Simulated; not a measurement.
**Bi started on a Ga site and an Sb vacancy, 6.66 Å apart on the ideal sites in zincblende GaSb, 63 atoms, charge 0**

All numbers come from an electronic-structure code (PAW, plane waves, no spin–orbit coupling) at the single k point (¼, ¼, ¼) without its symmetry partners. The atoms were relaxed with PBEsol in a fixed cell; other functionals are single points on those atoms unless said otherwise. The valence top and gap of the host come from its small cell on a dense mesh, with the band extrema sought between the mesh points, lined up by the mean potential, PBEsol gap 0.00 eV, r²SCAN gap 0.48 eV.

Relaxed structure:

```
Ga Bi Sb
1.0
    12.22679    0.00000    0.00000
     0.00000   12.22679    0.00000
     0.00000    0.00000   12.22679
Ga Bi Sb
31 1 31
Direct
  0.00366 0.00366 0.99921
  0.02712 0.02718 0.50763
  0.00092 0.50406 0.00058
  0.00527 0.50122 0.49737
  0.50402 0.00095 0.00058
  0.50118 0.00528 0.49739
  0.50059 0.50062 0.99330
  0.25007 0.25009 0.99936
  0.14229 0.14227 0.63022
  0.25596 0.74671 0.99405
  0.25055 0.75514 0.50122
  0.74671 0.25598 0.99404
  0.75513 0.25056 0.50121
  0.75362 0.75364 0.99984
  0.76577 0.76580 0.49798
  0.25732 0.00395 0.25148
  0.24832 0.00870 0.74471
  0.24816 0.49486 0.25172
  0.25353 0.47944 0.73478
  0.75551 0.00715 0.25002
  0.75421 0.00406 0.74787
  0.75300 0.50670 0.24817
  0.75167 0.50215 0.75058
  0.00394 0.25736 0.25147
  0.00867 0.24835 0.74469
  0.00713 0.75555 0.25001
  0.00404 0.75425 0.74787
  0.49484 0.24820 0.25172
  0.47942 0.25359 0.73476
  0.50667 0.75303 0.24818
  0.50213 0.75168 0.75057
  0.48718 0.48719 0.52161
  0.12713 0.12715 0.12713
  0.12803 0.62655 0.12396
  0.12929 0.62430 0.62464
  0.62654 0.12805 0.12395
  0.62428 0.12931 0.62463
  0.62550 0.62553 0.11935
  0.64255 0.64255 0.62529
  0.37660 0.37662 0.12239
  0.31151 0.31157 0.59102
  0.37777 0.87445 0.12253
  0.37836 0.87949 0.62438
  0.87443 0.37779 0.12253
  0.87950 0.37839 0.62434
  0.87845 0.87848 0.12441
  0.89158 0.89161 0.62184
  0.36653 0.13532 0.38568
  0.37637 0.12405 0.87550
  0.37159 0.63125 0.36869
  0.37272 0.61703 0.86192
  0.88247 0.12852 0.37609
  0.87809 0.12909 0.87322
  0.88033 0.62936 0.37211
  0.87785 0.62843 0.87247
  0.13532 0.36655 0.38568
  0.12401 0.37637 0.87551
  0.12848 0.88250 0.37611
  0.12910 0.87809 0.87323
  0.63124 0.37161 0.36868
  0.61701 0.37274 0.86192
  0.62933 0.88035 0.37212
  0.62840 0.87786 0.87248
```

Chemical potentials μ are those of reference phases of the elements at zero temperature by the same functional (the usual solids, diamond for C, grey Sn, and the molecules H2, N2, O2, F2, Cl2, Br2 and S8).

```csv
functional,E(defect) − E(host) − Σ nμ + q·E_VBM (eV),monopole (eV),alignment (eV),formation energy at E_F = VBM (eV),moment (μB),"wall time, shared host"
PBEsol,2.96,0.00,0.00,2.96,0.8,69 s on NVIDIA H100 (relaxation)
```

Q: Estimate the formation energy and moment that r²SCAN gives on these atoms.

A: 3.79 eV at E_F = VBM, moment 1.0 μB.

r²SCAN one-electron levels near the gap (the ten most localised at most), from the host's valence top:

```
level (eV)  spin  filling  atoms sharing it  element of the atom with most weight
     -0.17    up     0.99              41.8                                spread
     -0.07    up     0.01              35.7                                spread
     -0.04  down     0.00              34.2                                spread
     -0.03  down     0.00              31.9                                spread
```

All elements are taken at their own reference at once; growth conditions shift these energies, within the limits that competing phases set.

One k point and a cell of this size can leave errors of several tenths of an eV in such numbers.

The relaxed structure no longer contains the starting defect. A Ga atom next to the Sb vacancy has moved into it, leaving a Ga antisite beside an empty Ga site, while Bi stays near its Ga site. The formation energies of 2.96 eV (PBEsol) and 3.79 eV (r²SCAN) therefore belong to this rearranged complex; the difference may partly reflect how each functional treats the elemental references.

The move replaces the vacancy's Ga dangling bonds with Ga–Ga bonds around the antisite. The Sb atom between Bi and the new vacancy shifts towards the empty site, weakening its bond to Bi. Both the Ga antisite and the Ga vacancy are electron-deficient, and together they can outweigh the two extra valence electrons of Bi on Ga. The empty, spread-out levels near the valence top tentatively fit such net acceptor character. The r²SCAN moment of 1.0 μB fits the odd electron count but doesn't establish a localised spin centre. Whether Bi assists the Ga jump remains open without the same relaxation for an isolated Sb vacancy.
